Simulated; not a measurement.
# LuI3 (BiF3 type): equation of state and elastic constants

An exercise on one series of results from a longer session: the logs are not shown, and one member is left open.

Computed with an electronic-structure code (DFT PBE, scalar-relativistic, plane waves, PAW, unless a step's input says otherwise).

4 further runs of the same task are left out: 2 that didn't finish, 2 set aside as unsound or not needed. Runs told in other sessions of the task aren't counted.

### The structure to begin with

It takes space group Fm-3m (No. 225, cubic). The conventional cell has a = 7.979 Å, b = 7.979 Å, c = 7.979 Å, α = 90.00°, β = 90.00°, γ = 90.00°. Around Lu (site symmetry m-3m) lie 8 I at 3.46 Å. I (site symmetry m-3m) has 8 I at 3.46 Å in its first shell of neighbours. I (site symmetry -43m) has 4 Lu at 3.46 Å and 4 I at 3.46 Å in its first shell of neighbours.

Coordinates:

```cif
data_structure
_symmetry_space_group_name_H-M 'Fm-3m'
_symmetry_Int_Tables_number 225
_cell_length_a 7.9792
_cell_length_b 7.9792
_cell_length_c 7.9792
_cell_angle_alpha 90.000
_cell_angle_beta 90.000
_cell_angle_gamma 90.000
_cell_volume 508.02
loop_
_atom_site_label
_atom_site_type_symbol
_atom_site_symmetry_multiplicity
_atom_site_Wyckoff_symbol
_atom_site_fract_x
_atom_site_fract_y
_atom_site_fract_z
_atom_site_occupancy
Lu1 Lu 4 a 0.00000 0.00000 0.00000 1
I1 I 4 b 0.50000 0.00000 0.00000 1
I2 I 8 c 0.25000 0.75000 0.75000 1
```

This cell comes from an earlier session at PBE: 31.752 Å³/atom at 0.00 GPa, on a 8×8×8 mesh.

Volume factors to run: 0.980, 1.020, 0.960, 1.040, 1.070, 1.100, 0.945.

Set-up of the first run:

Contents of input.yaml:

```yaml
crystal:
  lattice:
    - [0.0, 3.9628444846, 3.9628444846]
    - [3.9628444846, 0.0, 3.9628444846]
    - [3.9628444846, 3.9628444846, 0.0]
  atoms:
    - { symbol: Lu, position: [0.0, 0.0, 0.0] }
    - { symbol: I, position: [0.5, 0.5, 0.5] }
    - { symbol: I, position: [0.25, 0.25, 0.25] }
    - { symbol: I, position: [0.75, 0.75, 0.75] }
basis:
  ecutwfc: 420
  ecutrho_ratio: 4
kpoints:
  mp_grid: { grid: [8, 8, 8] }
hamiltonian:
  xc: pbe
scf:
  occupations: { method: gaussian, width: 0.05 }
output:
  forces: true
  stress: true
  eigenvalues: true
```

On the command line:

```
$ dft run input.yaml --threads 2 --pin off --max-ram 2662MiB --backend cpu --events-out ev --progress --plain --runs-dir out
```

Steps of the session up to this table: Volume × 0.980; Volume × 1.020; Scaling the volume by 0.960; Volume × 1.040; Volume × 1.070; Scaling the volume by 1.100; At 0.945 of the relaxed volume.

One of the session's tables, all rows but one given; the rest of the session is left out.

It belongs to the step «Energy and pressure against volume». 

```
volume (Å³/atom)  energy (meV/atom)  pressure (GPa)  gap (eV)
          30.005              13.43            2.60      1.00
          30.481               6.90            1.81      1.00
          31.117               1.66            0.85      0.96
          31.752               0.00            0.00      0.87
          32.387               1.53           -0.76      0.78
          33.022               5.92           -1.44      0.69
          33.974                  ?               ?         ?
          34.927              33.33           -3.08      0.46
```

Q: Estimate the row for volume (Å³/atom) = 33.974 from the others.

Worked estimate for «energy (meV/atom)». A straight line through the neighbours (33.022, 5.92) and (34.927, 33.33) gives 5.92 + (33.33 − 5.92) × (33.974 − 33.022) / (34.927 − 33.022) = 19.62; a parabola fitted to 3 rows on both sides gives 16.95.

The run gave: energy (meV/atom): 17.20; pressure (GPa): -2.33; gap (eV): 0.57. In «energy (meV/atom)» the line misses by +2.42 and the parabola by -0.25.

Wall time of the runs with 4 atoms in the input, where recorded: PBE single point (8 runs), 5.5 to 38 s each; PBE elastic-constant run, 2.7 min. They ran on 2 threads of Arm Neoverse V1. This isn't a like-for-like benchmark. The hosts were shared with other jobs. The program was a development build.
